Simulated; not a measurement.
Structure relaxation of NaYO

All numbers below come from DFT PBE, scalar-relativistic, plane waves, PAW. Cutoff 420 eV, Γ-centred k mesh, Gaussian smearing, no spin polarisation in the final step.

The start puts NaYO on the sites of a reported KZnP cell (P6_3/mmc, No. 194), with Na in place of K, Y in place of Zn, O in place of P, at a guessed volume.

```
CELL_PARAMETERS angstrom
3.77418 0.00000 0.00000
-1.88709 3.26853 0.00000
0.00000 0.00000 9.35701
ATOMIC_POSITIONS crystal
Na 0.00000 0.00000 0.00000
Na 0.00000 0.00000 0.50000
Y 0.33333 0.66667 0.75000
Y 0.66667 0.33333 0.25000
O 0.33333 0.66667 0.25000
O 0.66667 0.33333 0.75000
```

Cell and atoms relax at zero pressure; the relaxation can't lower the symmetry of the start. After a coarse first stage the cell is made exact in the group found at 0.06 Å.

Energies over the elements count from the elements' standard structures at the same level (O₂ as a molecule), with no empirical corrections.

What does it relax into?

It keeps P6_3/mmc (No. 194), but not the shape of the type it started on. Conventional cell: a = 3.748 Å, c = 13.763 Å. Na has 6 Na at 3.75 Å, 6 O at 4.06 Å and 6 Y at 4.06 Å; around Y lie 3 O at 2.16 Å; around O lie 3 Y at 2.16 Å.

Space group P6_3/mmc (No. 194). a = 3.748 Å, b = 3.748 Å, c = 13.763 Å, α = 90.00°, β = 90.00°, γ = 120.00°
| atom | site | symmetry | x | y | z |
| --- | --- | --- | --- | --- | --- |
| Na | 2a | -3m. | 0.0000 | 0.0000 | 0.0000 |
| Y | 2d | -6m2 | 0.3333 | 0.6667 | 0.7500 |
| O | 2c | -6m2 | 0.3333 | 0.6667 | 0.2500 |

What are its volume, energy, density and gap?

The volume per atom is 27.91 Å³. The density is 2.54 g/cm³ and the energy over the elements is -1.69 eV/atom. The gap on the 12×12×4 mesh is 0 eV (a metal).

The final run used a 12×12×4 mesh on its 6-atom cell and 0.10 eV smearing. For metals, differences of a few meV/atom aren't resolved. Symmetry constrained the relaxation, so the result can be a saddle point. The steps took roughly 3 core-minutes in all.